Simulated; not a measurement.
**A Li vacancy in antifluorite Li2S, 95 atoms, charge −1**

All numbers come from an electronic-structure code (PAW, plane waves, no spin–orbit coupling) at the single k point (¼, ¼, ¼) without its symmetry partners. The atoms were relaxed with PBEsol in a fixed cell; other functionals are single points on those atoms unless said otherwise. The valence top and gap of the host come from its small cell on a dense mesh, with the band extrema sought between the mesh points, lined up by the mean potential, PBEsol gap 3.20 eV, HSE06 gap 4.32 eV. The charge correction uses an assumed dielectric constant of 7.5.

Cell: a = 11.314 Å, b = 11.314 Å, c = 11.314 Å, α = 90.00°, β = 90.00°, γ = 90.00°.

Nearest atoms after relaxation, from the placed atom (for vacancies from the middle of the vacant sites): S at 2.57 Å, S at 2.57 Å, S at 2.57 Å, S at 2.57 Å, Li at 2.63 Å, Li at 2.64 Å, Li at 2.64 Å, Li at 2.64 Å.

Chemical potentials μ are those of reference phases of the elements at zero temperature by the same functional (the usual solids, diamond for C, grey Sn, and the molecules H2, N2, O2, F2, Cl2, Br2 and S8).

```csv
functional,E(defect) − E(host) − Σ nμ + q·E_VBM (eV),monopole (eV),alignment (eV),formation energy at E_F = VBM (eV),moment (μB),"wall time, shared host"
PBEsol,3.40,0.24,0.01,3.65,0 (no spin),6.3 s on NVIDIA H100 (relaxation)
```

Question: Estimate the formation energy and moment that HSE06 gives on these atoms.

Answer: 4.31 eV at E_F = VBM (4.06 eV before the monopole term 0.24 eV and the alignment 0.01 eV), moment 0 (no spin).

Question: How does the monopole term follow by hand for this cubic cell?

Answer: q²·α·e²/(4πε₀)/(2εL) with the Madelung constant α = 2.837 and e²/4πε₀ = 14.40 eV·Å: 1 × 2.837 × 14.40 / (2 × 7.5 × 11.314) = 0.24 eV.

HSE06 one-electron levels near the gap (the ten most localised at most), from the host's valence top, not corrected for the charge's images:

| level (eV) | spin | filling | atoms sharing it | element of the atom with most weight |
| --- | --- | --- | --- | --- |
| -0.11 | both | 2.00 | 37.4 | spread |
| -0.11 | both | 2.00 | 37.5 | spread |

All elements are taken at their own reference at once; growth conditions shift these energies, within the limits that competing phases set.

One k point and a cell of this size can leave errors of several tenths of an eV in such numbers.
